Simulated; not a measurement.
# Gd2SO2 (P-3m1): the equilibrium volume

At what volume is Gd2SO2 (P-3m1) free of pressure? The start comes from a prototype table, not from a measured structure.

Program: an electronic-structure code. Level of theory: DFT PBE, scalar-relativistic, plane waves, PAW. These are calculated values, not measurements.

## 1. Starting point

It takes space group P-3m1 (No. 164, trigonal). Conventional cell: a = 3.886 Å, b = 3.886 Å, c = 6.619 Å, α = 90.00°, β = 90.00°, γ = 120.00°. Gd (site symmetry 3m) has 4 O at 2.32 Å and 3 S at 2.91 Å as nearest neighbours. O (site symmetry 3m) has 4 Gd at 2.32 Å as nearest neighbours. S (site symmetry -3m) has 6 Gd at 2.91 Å as nearest neighbours.

Structure file:

```xyz
5
Lattice="3.8864 0.0000 0.0000 -1.9432 3.3657 0.0000 0.0000 0.0000 6.6195" Properties=species:S:1:pos:R:3 pbc="T T T"
Gd    0.0000    2.2438    1.8535
Gd    1.9432    1.1219    4.7660
O     0.0000    2.2438    4.1703
O     1.9432    1.1219    2.4492
S     0.0000    0.0000    0.0000
```

The moments start at Gd 7.00 μB.

## 2. At the starting volume (PBE, 6×6×4 mesh)

File input.yaml:

```yaml
crystal:
  lattice:
    - [3.88639148, 0.0, 0.0]
    - [-1.94319574, 3.36571375, 0.0]
    - [0.0, 0.0, 6.61946479]
  atoms:
    - { symbol: Gd, position: [0.3333333333, 0.6666666667, 0.28], spin: 7.0 }
    - { symbol: Gd, position: [0.6666666667, 0.3333333333, 0.72], spin: 7.0 }
    - { symbol: O, position: [0.3333333333, 0.6666666667, 0.63] }
    - { symbol: O, position: [0.6666666667, 0.3333333333, 0.37] }
    - { symbol: S, position: [0.0, 0.0, 0.0] }
basis:
  ecutwfc: 420
kpoints:
  mp_grid: { grid: [6, 6, 4] }
hamiltonian:
  xc: pbe
scf:
  occupations: { method: gaussian, width: 0.1 }
  lower_state_search: "off"
output:
  forces: true
  stress: true
  eigenvalues: true
  populations: true
  hubbard: { sites: [{ species: Gd, l: f }] }
magnetization:
  spin_polarized: true
```

Launch:

```
$ dft run input.yaml --threads 8 --pin off --max-ram 14336MiB --backend cpu --events-out ev --progress --plain --runs-dir out
```

Standard output:

```text
Warning: RAYON_NUM_THREADS=8 ignored (pool sized by the plan → 8); use --threads N
Gd: projections on atomic orbitals take those of the free atom [Kr 4d10] 4f7 5s2 5p6 5d1 6s2, of charge +0.00 (hamiltonian.pseudopotentials.projection_atoms); the dataset's partial waves leave at most 2.5e-4 of an orbital's norm unspanned inside its sphere
Engine: dft, aarch64-unknown-linux-gnu
Pseudopotentials: kind: paw
Pseudopotential: Gd, paw, valence charge 18, recommended cutoff 420 eV (normal), Gd.paw
Pseudopotential: O, paw, valence charge 6, recommended cutoff 420 eV (normal), O.paw
Pseudopotential: S, paw, valence charge 6, recommended cutoff 420 eV (normal), S.paw
Functional definition: PBE
  parameter kappa = 0.804
  parameter beta = 0.06672455060314922
  exchange = pbe_x(kappa = kappa, mu = beta*pi^2/3)
  correlation = pbe_c(beta = beta)
Crystal: 5 atoms, lattice volume = 86.586 Å³
Basis set: ecut = 420 eV, 1691 PW (Γ), exchange–correlation on 54×54×90 points (8 copies of the dense FFT grid, shifted against one another)
Bands: 41, of which v1, the nominal top of the filled ones, is band 27 counted from 1 (26 counted from 0)
Symmetry: 12 space group operations
Space group: P-3m1 (ITA 164), of the structure as read, at distance tolerance 4.4e-5 Å
Magnetic group: BNS 164.85 (UNI 1315), of the structure as read, at distance tolerance 4.4e-5 Å
k-points: 24 of 144
Non-local potential: Gd, projectors of the file, l = 0: 3, l = 1: 2, l = 2: 2, l = 3: 3
Non-local potential: O, projectors of the file, l = 0: 2, l = 1: 2, l = 2: 1
Non-local potential: S, projectors of the file, l = 0: 2, l = 1: 2, l = 2: 2
PAW form: soft (Blöchl's): semilocal exchange-correlation on the pseudo side does not see the compensation charge
PAW one-centre angular grid: Gd, 590 points (default); XC on 64 Gauss nodes
PAW one-centre angular grid: O, 110 points (default); XC on 64 Gauss nodes
PAW one-centre angular grid: S, 110 points (default); XC on 64 Gauss nodes
Initial density: superposition of atomic densities (chi_scale 0.1, normalization cell, long waves kept (reshape's long-wave potential 0.26 eV rms))
Starting moments: Σ|m| = 14 μB on 2 of 5 sites
Initial wavefunctions: pseudopotential atomic-orbital guess
Functional: x = pbe(κ = 0.804, μ = 0.2195149727645171), c = pbe(β = 0.06672455060314922)
SCF iter   1: F=—  HF=-20707.005351 eV  |F-HF|=—  |Δ(HF+E_count)|=         —  Δρ=2.23e-1 (↑2.23e-1 ↓2.08e-1)  dr2=1.19e1  dr2_m=3.49e1  M=13.994 μB ∫|m|=14.014 μB  β_m=1.00  ethr=3.10e-3  ⟨swp⟩=5.4  Hψ=7113  notcnv=0
preconditioner: auto → Resta (q_TF=auto, 2.522 Å⁻¹)  ε∞=7.5  [insulator: Δε(μ)=0.180 eV  Ē_g=11.046 eV  σ=0.100 eV  W_gap=0.55  n_scr=22 (ndim 8)  ℏωp=28.2 eV  f_vac=0.000  D(μ)=0.18/eV (n_scr^D=0)  ε∞_Penn≈7.5]
spin=Collinear: Resta preconditioning applied to the charge; magnetization (m = ρ↑ − ρ↓) channel mixes plain (no charge-response kernel on spin).
SCF iter   2: F=—  HF=-20701.214905 eV  |F-HF|=—  |Δ(HF+E_count)|=    5.79e0  Δρ=5.55e-2 (↑3.07e-2 ↓5.55e-2)  dr2=2.00e0  dr2_m=1.21e0  M=14.000 μB ∫|m|=14.020 μB  β_m=1.00  ethr=3.10e-3  ⟨swp⟩=3.0  Hψ=4481  notcnv=0  defer=202
SCF iter   3: F=—  HF=-20704.796035 eV  |F-HF|=—  |Δ(HF+E_count)|=    3.58e0  Δρ=1.39e-2 (↑1.39e-2 ↓1.32e-2)  dr2=9.82e-1  dr2_m=5.73e-3  M=14.000 μB ∫|m|=14.000 μB  β_m=1.00  ethr=3.10e-3  ⟨swp⟩=2.6  Hψ=3470  notcnv=0  defer=209
SCF iter   4: F=—  HF=-20708.614413 eV  |F-HF|=—  |Δ(HF+E_count)|=    3.82e0  Δρ=5.33e-3 (↑5.33e-3 ↓4.55e-3)  dr2=1.50e-1  dr2_m=1.33e-3  M=14.000 μB ∫|m|=14.000 μB  β_m=1.00  ethr=1.82e-3  ⟨swp⟩=2.6  Hψ=3876  notcnv=0  defer=212
SCF iter   5: F=—  HF=-20710.462289 eV  |F-HF|=—  |Δ(HF+E_count)|=    1.85e0  Δρ=4.26e-3 (↑4.26e-3 ↓3.60e-3)  dr2=4.47e-2  dr2_m=2.60e-3  M=14.000 μB ∫|m|=14.000 μB  β_m=1.00  ethr=2.77e-4  ⟨swp⟩=3.0  Hψ=4208  notcnv=0  defer=210
SCF iter   6: F=—  HF=-20711.279883 eV  |F-HF|=—  |Δ(HF+E_count)|=   8.18e-1  Δρ=1.88e-3 (↑1.88e-3 ↓1.22e-3)  dr2=6.70e-3  dr2_m=4.74e-4  M=14.000 μB ∫|m|=14.001 μB  β_m=1.00  ethr=8.28e-5  ⟨swp⟩=2.4  Hψ=3857  notcnv=0  defer=210
SCF iter   7: F=—  HF=-20711.705919 eV  |F-HF|=—  |Δ(HF+E_count)|=   4.26e-1  Δρ=1.28e-3 (↑1.11e-3 ↓1.28e-3)  dr2=3.26e-3  dr2_m=8.19e-5  M=14.000 μB ∫|m|=14.001 μB  β_m=0.30  ethr=1.24e-5  ⟨swp⟩=2.0  Hψ=3059  notcnv=0  defer=210
Mixer restart at iter 7: flushing history
spin-set hold released at iteration 7 (site moments contracting): the magnetisation degrees of freedom join the quasi-Newton model from the next iteration; the mixer history was flushed
SCF iter   8: F=—  HF=-20711.912796 eV  |F-HF|=—  |Δ(HF+E_count)|=   2.07e-1  Δρ=1.04e-3 (↑7.33e-4 ↓1.04e-3)  dr2=1.52e-3  dr2_m=1.69e-4  M=14.000 μB ∫|m|=14.001 μB  β_m=0.65  ethr=6.03e-6  ⟨swp⟩=2.2  Hψ=3298  notcnv=0  defer=210
SCF iter   9: F=—  HF=-20712.121044 eV  |F-HF|=—  |Δ(HF+E_count)|=   2.08e-1  Δρ=7.23e-4 (↑7.23e-4 ↓7.05e-4)  dr2=1.03e-3  dr2_m=1.25e-4  M=14.000 μB ∫|m|=14.003 μB  β_m=0.66  ethr=2.81e-6  ⟨swp⟩=2.2  Hψ=3465  notcnv=0  defer=210
SCF iter  10: F=—  HF=-20712.121052 eV  |F-HF|=—  |Δ(HF+E_count)|=   8.66e-6  Δρ=4.34e-4 (↑4.34e-4 ↓4.10e-4)  dr2=5.26e-4  dr2_m=2.81e-5  M=14.000 μB ∫|m|=14.004 μB  β_m=0.62  ethr=1.91e-6  ⟨swp⟩=2.0  Hψ=3135  notcnv=0  defer=210
SCF iter  11: F=—  HF=-20712.120995 eV  |F-HF|=—  |Δ(HF+E_count)|=   5.72e-5  Δρ=1.43e-4 (↑1.43e-4 ↓1.30e-4)  dr2=6.22e-5  dr2_m=6.73e-6  M=14.000 μB ∫|m|=14.004 μB  β_m=0.81  ethr=9.73e-7  ⟨swp⟩=2.1  Hψ=2703  notcnv=0  defer=210
SCF iter  12: F=—  HF=-20712.121236 eV  |F-HF|=—  |Δ(HF+E_count)|=   2.41e-4  Δρ=6.69e-5 (↑6.69e-5 ↓4.29e-5)  dr2=1.78e-5  dr2_m=4.02e-7  M=14.000 μB ∫|m|=14.004 μB  β_m=0.84  ethr=1.15e-7  ⟨swp⟩=2.0  Hψ=2931  notcnv=0  defer=210
SCF iter  13: F=—  HF=-20712.121243 eV  |F-HF|=—  |Δ(HF+E_count)|=   6.89e-6  Δρ=3.70e-5 (↑3.70e-5 ↓3.34e-5)  dr2=6.60e-6  dr2_m=1.86e-8  M=14.000 μB ∫|m|=14.004 μB  β_m=0.85  ethr=3.30e-8  ⟨swp⟩=2.0  Hψ=2825  notcnv=0  defer=210
SCF iter  14: F=—  HF=-20712.121246 eV  |F-HF|=—  |Δ(HF+E_count)|=   2.73e-6  Δρ=1.14e-5 (↑1.14e-5 ↓8.73e-6)  dr2=6.12e-7  dr2_m=9.84e-9  M=14.000 μB ∫|m|=14.004 μB  β_m=0.87  ethr=1.22e-8  ⟨swp⟩=2.3  Hψ=2765  notcnv=0  defer=210
SCF iter  15: F=-20712.121246 eV  HF=-20712.121246 eV  |F-HF|=5.60e-10  |Δ(HF+E_count)|=   3.00e-7  Δρ=3.64e-6 (↑3.46e-6 ↓3.64e-6)  dr2=4.77e-8  dr2_m=2.22e-9  M=14.000 μB ∫|m|=14.004 μB  ethr=1.85e-10  ⟨swp⟩=11.4  Hψ=10504  notcnv=0
SCF 1 converged in 15 iterations: F = -20712.121246 eV  dr2 = 4.77e-8
SCF converged after 15 iterations
Magnetization: 14.0000 μB (34.0000 up, 20.0000 down)
Absolute magnetization: 14.0044 μB (∫|ρ↑−ρ↓|, with the PAW one-centre terms)
Spin contamination: 0.0143 ħ² per cell (⟨S²⟩ above its minimum at these occupations)
Per-site moments (μB) at R_I (Å): [(6.798509911679893, 0.9556852290562501), (6.798509911679894, 0.95568522905625), (0.007475428648014741, 0.9556852290562501), (0.007475428648014587, 0.95568522905625), (0.00596096316285105, 1.2005066102959043)]
Free energy (F): -20712.121246 eV
Harris-Foulkes:  -20712.121246 eV  (|F-HF|=5.60e-10)
Internal energy: -20712.121246 eV  (E = F + TS)
E sigma→0 (E₀):  -20712.121246 eV
Fermi energy:    11.837099 eV
--- Per-component energies (eV) ---
  E_band       = 15.413272
  E_kinetic    = 1266.847455
  E_local      = -5079.980784  (includes V_loc(G=0)·N_el)
  E_nonlocal   = 701.229511
  E_hartree    = 2099.037151
  E_xc         = -715.842386
  E_vxc        = -787.610027  (∫ρ·V_xc dr)
  E_paw        = -13814.698751  (= ΣΔE_a)
  E_vpaw       = -283.147167  (= ΣTr[D̂ρ^β])
  E_aug_tail   = 0.004885  (compensation charges beyond the density's cutoff)
  E_ewald      = -5168.718327
  E_smearing   = -0.000000  (= −TS)
  E_closure    = -0.000000  (closes the sum)
  Σ components = -20712.121246   (vs F -20712.121246, Δ=0.00e0)
--- Forces (eV/Å), atoms counted from 1 ---
  atom   1  Gd     0.00000000    -0.00000000     0.14018942
  atom   2  Gd    -0.00000000     0.00000000    -0.14018942
  atom   3  O     -0.00000000    -0.00000000     0.01171608
  atom   4  O      0.00000000     0.00000000    -0.01171608
  atom   5  S      0.00000000     0.00000000     0.00000000
  max |Σ_I F_I| component: 2.78e-17 eV/Å
--- Stress (GPa, compression-positive) ---
       -0.601392       0.000000       0.000000
        0.000000      -0.601392       0.000000
        0.000000       0.000000       1.046780
  P = ⅓ Tr σ = -0.0520 GPa (-0.520 kbar)
--- Band table (eV; the first three rows and the last of 48) ---
  k-point 0 ↑: bands = ["-32.4490", "-32.4128", "-10.5243", "-9.8074", "-9.8074", "-9.7310", "-9.7310", "-9.7289", "-5.7732", "-5.6534", "-0.2775", "7.2536", "7.2909", "7.2909", "7.4146", "7.4950", "7.4950", "7.9448", "8.0106", "8.0106", "8.0781", "8.0960", "8.0960", "8.1301", "8.1336", "8.2731", "8.2731", "8.3014", "8.4372", "8.4372", "8.7027", "10.5596", "10.6766", "10.6766", "14.0396", "14.8235", "14.8235", "15.3797", "16.6041", "16.6041", "16.8110"]
  k-point 1 ↑: bands = ["-32.4477", "-32.4142", "-10.4893", "-9.8053", "-9.8053", "-9.7814", "-9.7330", "-9.7330", "-5.7736", "-5.6102", "-0.3322", "7.2360", "7.2454", "7.2454", "7.5236", "7.5236", "7.5394", "7.9141", "8.0186", "8.0186", "8.0746", "8.1035", "8.1035", "8.1303", "8.1334", "8.1908", "8.1908", "8.2115", "8.5114", "8.5114", "8.9547", "10.1920", "10.7271", "10.7271", "14.2570", "15.0200", "15.0200", "15.6396", "16.2272", "16.2272", "16.8991"]
  k-point 2 ↑: bands = ["-32.4462", "-32.4157", "-10.4489", "-9.8391", "-9.8032", "-9.8032", "-9.7352", "-9.7352", "-5.7733", "-5.5677", "-0.3869", "7.2080", "7.2080", "7.2205", "7.5446", "7.5446", "7.7536", "7.7905", "8.0312", "8.0312", "8.0709", "8.1212", "8.1212", "8.1233", "8.1233", "8.1305", "8.1332", "8.1549", "8.5539", "8.5539", "9.5031", "9.5213", "10.7828", "10.7828", "14.5177", "15.3106", "15.3106", "15.7212", "15.8276", "15.8276", "17.2275"]
  k-point 23 ↓: bands = ["-29.3613", "-29.3613", "-9.0028", "-9.0028", "-7.9554", "-7.8505", "-7.6245", "-7.6245", "-4.3483", "-4.3483", "0.0795", "7.3054", "7.3054", "7.8762", "8.5388", "8.5388", "8.9502", "9.5148", "9.6738", "9.6738", "13.1572", "13.2310", "13.2310", "13.2604", "13.3172", "13.3172", "13.3534", "13.3534", "13.3683", "13.4179", "13.5187", "13.5187", "13.5987", "13.5987", "15.0193", "15.5929", "17.0298", "17.0298", "18.1646", "18.2654", "18.2654"]
--- Löwdin populations: 5 sites ---
  site symbol       q [e]    m [muB]
     0     Gd     17.1382     6.9706
     1     Gd     17.1382     6.9706
     2      O      6.6007     0.0203
     3      O      6.6007     0.0203
     4      S      6.4227     0.0140
  spilling = 0.001841 (of n_electrons = 54.000000)
--- Occupation matrices: 2 shells (Löwdin-built; ε = 2.00e-2, provisional) ---
  Gd0 f_4F: site group C3v (3m)
  Gd0 f_4F up     Tr n = 6.9937  λ = 0.997 0.999 0.999 0.999 0.999 0.999 1.000  [7× z3 0.14 E(0.57)]
  Gd0 f_4F dn     Tr n = 0.1313  λ = 0.013 0.015 0.015 0.015 0.019 0.019 0.036  [7× z3 0.14 E(0.57)]
  Gd1 f_4F: site group C3v (3m)
  Gd1 f_4F up     Tr n = 6.9937  λ = 0.997 0.999 0.999 0.999 0.999 0.999 1.000  [7× z3 0.14 E(0.57)]
  Gd1 f_4F dn     Tr n = 0.1313  λ = 0.013 0.015 0.015 0.015 0.019 0.019 0.036  [7× z3 0.14 E(0.57)]
  Tr n, λ and their labels are of the run-group-symmetrised matrices; stabiliser: 12 of 24 elements of G0×{1,Θ} (closed), max defect 1.5e-15 at τ = 4.2e-3
```

Run time: 5 s. Hardware: 8 threads of Arm Neoverse N1, shared host; peak memory 0.56 GiB.

Read off: volume 17.317 Å³/atom, pressure -0.05 GPa, gap on the mesh 2.11 eV, moments in the atoms' spheres Gd 6.80 μB.

[end of part 1 of 2]
